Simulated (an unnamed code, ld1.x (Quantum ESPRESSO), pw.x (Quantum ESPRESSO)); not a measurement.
## Equation-of-state test of one TM potential (boron (B))

ld1.x (Quantum ESPRESSO) 7.5 input, shortened:

```
&input
   title='B', zed=5., rel=1, dft='PBESOL', iswitch=3,
   config='[He] 2s2 2p1 3d-2'
 /
 &inputp
   pseudotype=2, tm=.true., lloc=0,
   nlcc=.false.
 /
3
2P  2  1   1.00   0.00  4.05  4.05  0.0
3D  3  2  -2.00   0.40  3.70  3.70  0.0
2S  1  0   2.00   0.00  1.88  1.88  0.0
 &test
   configts(1)='2s2 2p1'
 /
```

Atomic tests: cutoffs needed: 15 Ry and 35 Ry (the cutoffs (Ry, on a coarse ladder) from which the occupation-weighted sum of valence levels, in a spherical-Bessel basis at the reference potential, stays within 10 and 1 mRy of its value at 400 Ry); ghost test: no extra level below or beside the all-electron valence levels (p, d, s, f tested) (spherical-Bessel basis up to 400 Ry, 20 bohr box); configuration tests: 1 of 7 tests not solved or not reliable.

Crystal test: fcc B in pw.x 7.5, no spin, 18³ k-points, Fermi–Dirac smearing 0.01 Ry, cutoffs 45/180 Ry. The reference is all-electron LAPW (unnamed code) with the same functional, mesh and smearing; V0 and B0 come from Birch–Murnaghan fits to the pressures at five volumes. Errors are pseudo minus all-electron; Δ is the rms difference of the E(V) curves that follow from these fits, minima aligned, over ±6 % about the mean V0. Mesh and smearing are coarse, so the numbers serve the comparison and aren't converged zero-temperature values; the lattice is a test structure that the element need not adopt.

All-electron: a0 = 2.856 Å (V0 = 5.83 Å³/atom), B0 = 278.7 GPa.

Task: How far does the potential miss the all-electron equation of state?

Result: converged, but broken (pressure over 100 GPa off). The pressure does not cross zero within the volumes sampled, so no fit is given. The largest radius (4.05 bohr) exceeds half the bond length (1.91 bohr), so the spheres overlap, which is one possible source of error among others. The pseudo pressure rises with volume over the whole range, a mechanical instability. Atomic configuration tests: 1 of 7 tests not solved or not reliable. A pressure error of this size marks a broken potential; the numbers have no physical meaning.

```
V (Å³/atom)  P all-electron (GPa)  P pseudo (GPa)
      5.544                 15.12         -198.76
      5.690                  6.84         -190.45
      5.836                 -0.51         -182.37
      5.982                 -7.04         -174.58
      6.128                -12.83         -167.09
```

Task: At the middle volume, how do free energy and pressure move when the wave cutoff is lowered (ecutrho kept at four times it)?

Result:

```
cutoff (Ry)  shift of F (meV/atom)  shift of P (GPa)
         20                  +15.2             +0.24
         27                  +10.7             -0.15
         36                   +2.8             -0.34
```

The run at the middle volume (195 k-points, 5 iterations) took about 2.9 s on one core of a shared host (Neoverse-V2, 96 threads, 371 GiB, load 40).
